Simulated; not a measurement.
# CeTe2 (UAs2 type): zero-pressure volume and bulk modulus with rPW86-PBE + rVV10

The task here is to estimate one member of a computed series from the others.

Program: an electronic-structure code. Level of theory: DFT rPW86-PBE + rVV10, scalar-relativistic, plane waves, PAW. These are calculated values, not measurements.

1 further run of the same task is left out (set aside as unsound or not needed). Runs told in other sessions of the task aren't counted.

### The starting structure

Symmetry: P4/nmm, No. 129, tetragonal system. The conventional cell has a = 4.561 Å, b = 4.561 Å, c = 8.955 Å, α = 90.00°, β = 90.00°, γ = 90.00°. Ce (site symmetry 4mm) has 9 Te at 3.29 to 3.34 Å in its first shell of neighbours. Te (site symmetry 4mm) has 5 Ce at 3.29 to 3.34 Å in its first shell of neighbours. Te (site symmetry -4m2) has 4 Te at 3.23 Å and 4 Ce at 3.31 Å in its first shell of neighbours.

Coordinates:

```xyz
6
Lattice="4.5615 0.0000 0.0000 0.0000 4.5615 0.0000 0.0000 0.0000 8.9549" Properties=species:S:1:pos:R:3 pbc="T T T"
Ce    2.2807    0.0000    2.3934
Ce    0.0000    2.2807    6.5615
Te    2.2807    0.0000    5.6796
Te    0.0000    2.2807    3.2753
Te    0.0000    0.0000    0.0000
Te    2.2807    2.2807    0.0000
```

An earlier run on this cell at PBE gave -0.84 GPa at 31.054 Å³/atom (6×6×4 mesh), a metal on this mesh.

Set-up of the first run:

input.yaml reads:

```yaml
crystal:
  lattice:
    - [4.5614798129, 0.0, 0.0]
    - [0.0, 4.5614798129, 0.0]
    - [0.0, 0.0, 8.9548864167]
  atoms:
    - { symbol: Ce, position: [0.5, 0.0, 0.2672728394] }
    - { symbol: Ce, position: [0.0, 0.5, 0.7327271606] }
    - { symbol: Te, position: [0.5, 0.0, 0.6342459972] }
    - { symbol: Te, position: [0.0, 0.5, 0.3657540028] }
    - { symbol: Te, position: [0.0, 0.0, 0.0] }
    - { symbol: Te, position: [0.5, 0.5, 0.0] }
basis:
  ecutwfc: 420
  ecutrho_ratio: 4
kpoints:
  mp_grid: { grid: [6, 6, 4] }
hamiltonian:
  xc: { exchange: rpw86, correlation: pbe }
  dispersion: rvv10
scf:
  occupations: { method: gaussian, width: 0.05 }
output:
  forces: true
  stress: true
  eigenvalues: true
relax:
  f_tol: 0.02
  max_steps: 40
  cell: { stress_tol: 0.2, fix: [volume] }
```

Command:

```sh
$ dft run input.yaml --threads 8 --pin off --max-ram 12288MiB --backend cpu --events-out ev --progress --plain --runs-dir out
```

Among the steps run: At the given cell; Stepping to 31.207 Å³/atom; Stepping to 31.468 Å³/atom; Volume × 0.98 of the new zero; Volume × 1.02 of the new zero; Volume × 0.96 of the new zero; Volume × 1.04 of the new zero.

One of the session's tables, all rows but one given; the rest of the session is left out.

It belongs to the step «Energy and pressure against volume». 

```
volume (Å³/atom)  energy (meV/atom)  pressure (GPa)
          30.209               9.05            2.39
          30.839                  ?               ?
          31.468               0.00            0.01
          32.098               2.07           -1.00
          32.727               7.96           -1.92
```

Estimate the missing values for volume (Å³/atom) = 30.839.

Worked estimate for «energy (meV/atom)». A straight line through the neighbours (30.209, 9.05) and (31.468, 0.00) gives 9.05 + (0.00 − 9.05) × (30.839 − 30.209) / (31.468 − 30.209) = 4.52; a parabola fitted to 3 rows on both sides gives 2.32.

**Answer.** energy (meV/atom): 2.17; pressure (GPa): 1.14. In «energy (meV/atom)» the line misses by +2.35 and the parabola by +0.15.

Run times: 8 of the runs behind this (inputs of 6 atoms) took 13 to 30 s of wall time each (median 18 s), on 8 threads of Arm Neoverse V1. Of these: PBE fixed-volume relaxation, 30 s. The hosts were shared with other jobs. The program was a development build.
